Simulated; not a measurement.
Method: DFT PBE, scalar-relativistic, plane waves, PAW. Cutoff 420 eV, Γ-centred meshes of about 0.25 Å⁻¹ or finer for metals and 0.3 Å⁻¹ for insulators (2π included), Gaussian smearing. No spin polarisation.

Temperature and zero-point effects are left out.

Two forms of HfZr4Ge3 were relaxed alike.

A.

```
CELL_PARAMETERS angstrom
8.07109 0.00000 0.00000
-4.03554 6.98977 0.00000
0.00000 0.00000 5.62526
ATOMIC_POSITIONS crystal
Zr 0.74665 0.74665 0.25098
Zr 0.00000 0.25335 0.25098
Zr 0.25335 0.00000 0.25098
Zr 0.33333 0.66667 0.50000
Zr 0.25335 0.25335 0.74902
Zr 0.00000 0.74665 0.74902
Zr 0.74665 0.00000 0.74902
Zr 0.66667 0.33333 0.50000
Hf 0.33333 0.66667 0.00000
Hf 0.66667 0.33333 0.00000
Ge 0.00000 0.61072 0.24748
Ge 0.61072 0.00000 0.24748
Ge 0.38928 0.38928 0.24748
Ge 0.00000 0.38928 0.75252
Ge 0.61072 0.61072 0.75252
Ge 0.38928 0.00000 0.75252
```

B.

```
CELL_PARAMETERS angstrom
8.07210 0.00000 0.00000
-4.03605 6.99064 0.00000
0.00000 0.00000 5.62286
ATOMIC_POSITIONS crystal
Zr 0.74671 0.74671 0.00000
Zr 0.00000 0.25329 0.00000
Zr 0.25329 0.00000 0.00000
Zr 0.66667 0.33333 0.25000
Zr 0.25329 0.25329 0.50000
Zr 0.00000 0.74671 0.50000
Zr 0.74671 0.00000 0.50000
Zr 0.33333 0.66667 0.75000
Hf 0.66667 0.33333 0.75000
Hf 0.33333 0.66667 0.25000
Ge 0.00000 0.61067 0.00000
Ge 0.61067 0.00000 0.00000
Ge 0.38933 0.38933 0.00000
Ge 0.00000 0.38933 0.50000
Ge 0.61067 0.61067 0.50000
Ge 0.38933 0.00000 0.50000
```

Question: Which arrangement of the elements on these sites is preferred, and by what margin?

Answer: They are level within the accuracy (under 1 meV/atom apart). The two share one framework of sites and differ in which element sits where. A has space group P-31m (No. 162), 19.8 Å³/atom and no gap on its mesh; B has space group P6_322 (No. 182), 19.8 Å³/atom and no gap. Counting Ge atoms around Hf and Zr (those within 1.25 times the shortest such distance or 1.15 times the sum of covalent radii; a slash parts the counts of unlike sites), A and B both have Hf 6, Zr 5/6. In A, Zr on a site of symmetry m is surrounded by 5 Ge at 2.76–3.03 Å, 8 Zr at 3.37–3.54 Å and 2 Hf at 3.37 Å; Hf is surrounded by 2 Zr at 2.81 Å, 6 Ge at 2.86 Å and 6 Zr at 3.37 Å; Ge has 7 Zr at 2.76–3.03 Å, 2 Hf at 2.86 Å and 2 Ge at 3.31–3.36 Å; 1 more site not described. In B, Zr on a site of symmetry 2 is surrounded by 5 Ge at 2.76–3.02 Å, 2 Hf at 3.37 Å and 8 Zr at 3.37–3.54 Å; Hf is surrounded by 2 Zr at 2.81 Å, 6 Ge at 2.86 Å and 6 Zr at 3.37 Å; Ge is surrounded by 7 Zr at 2.76–3.02 Å, 2 Hf at 2.86 Å and 2 Ge at 3.33 Å; 1 more site not described. Both come from trial cells of a structure search.

For metals, differences of a few meV/atom aren't resolved. Spin–orbit coupling, which can matter for Hf, is left out. Trial moments fell under 0.15 μB along the way in P-31m; another start might hold them. With atoms moved at random, B came back. A had no clear such test and can be a saddle point.

Wall time of the runs with 16 atoms in the input, where recorded: PBE single point, 81 s; PBE cell relaxation (2 runs), 5.3 to 10 min each. They ran on one thread of Intel Xeon Platinum 8488C (Sapphire Rapids). Launch command: `dft run input.yaml --threads 1 --pin off --max-ram 2560MiB --backend cpu --events-out ev --progress --plain --runs-dir out`. Each time covers all that its run computed. The hosts were shared, and the program was a development build.
